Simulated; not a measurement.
The calculation used DFT PBE, scalar-relativistic, plane waves, PAW. Settings: cutoff 420 eV, Γ-centred meshes spaced at most about 0.3 Å⁻¹, and about 0.25 Å⁻¹ or finer for metals (2π included), Gaussian smearing. No spin polarisation.

All energies are static (0 K, no zero-point motion).

Compare these two cells of TlGa3Si, each relaxed at this level.

A.

```
Tl Ga Si
1.0
    -2.22503    2.22503    5.43070
     2.22503   -2.22503    5.43070
     2.22503    2.22503   -5.43070
Tl Ga Si
1 3 1
Direct
  0.00000 0.00000 0.00000
  0.38258 0.38258 0.00000
  0.61742 0.61742 0.00000
  0.75000 0.25000 0.50000
  0.25000 0.75000 0.50000
```

B.

```
Tl Ga Si
1.0
     4.42312    0.00000    0.00000
     0.00000    4.42312    0.00000
     0.00000    0.00000   10.93558
Tl Ga Si
2 6 2
Cartesian
  0.0000 2.2116 8.2044
  2.2116 0.0000 2.7311
  2.2116 0.0000 9.5727
  0.0000 2.2116 1.3628
  2.2116 2.2116 5.4678
  2.2116 0.0000 7.0220
  0.0000 0.0000 5.4678
  0.0000 2.2116 3.9136
  2.2116 2.2116 0.0000
  0.0000 0.0000 0.0000
```

Problem. Which would you expect to be lower, and how large is the difference?

Solution. They are level within the accuracy (2 meV/atom apart, with B the lower in these runs). A has space group I-4m2 (No. 119), 21.5 Å³/atom and no gap on its mesh; B has space group P4/nmm (No. 129), 21.4 Å³/atom and no gap. Counting Ga or Tl atoms around Si (for each partner element, those within 1.25 times its shortest distance or 1.15 times the sum of covalent radii, where it is the nearest in units of that sum or under 1.3; a plus sign parts groups by distance over the sum of covalent radii), A has Si 4+4 and B has Si 4. Even the lower one lies +0.12 eV/atom against the reference forms of the elements (uncorrected), so neither is stable at this level. In A, Tl is surrounded by 12 Ga at 3.40–3.51 Å and 4 Si at 3.51 Å; around Ga on a site of symmetry 2mm lie 3 Ga at 2.55–2.65 Å, 2 Si at 2.65 Å and 4 Tl at 3.40 Å; Si has 4 Ga at 2.65 Å, 4 Ga at 3.15 Å and 4 Tl at 3.51 Å; 1 more site not described. In B, Tl is surrounded by 12 Ga at 3.34–3.52 Å and 4 Si at 3.51 Å; around Ga on a site of symmetry 4mm lie 1 Ga at 2.55 Å, 4 Si at 2.60 Å and 4 Tl at 3.41 Å; around Si lie 4 Ga at 2.60 Å, 4 Si at 3.13 Å and 4 Tl at 3.51 Å; 2 more sites not described. Both come from invented guesses. The lowest form computed isn't among them: it has space group P4/nmm (No. 129), 21.5 Å³/atom and lies 54 meV/atom below the best shown.

For metals, differences of a few meV/atom aren't resolved. Spin–orbit coupling, which can matter for Tl, is left out. Cells relaxed within their symmetry can be saddle points. Some candidate types were left out of the draw beforehand, so a known form may be missing.
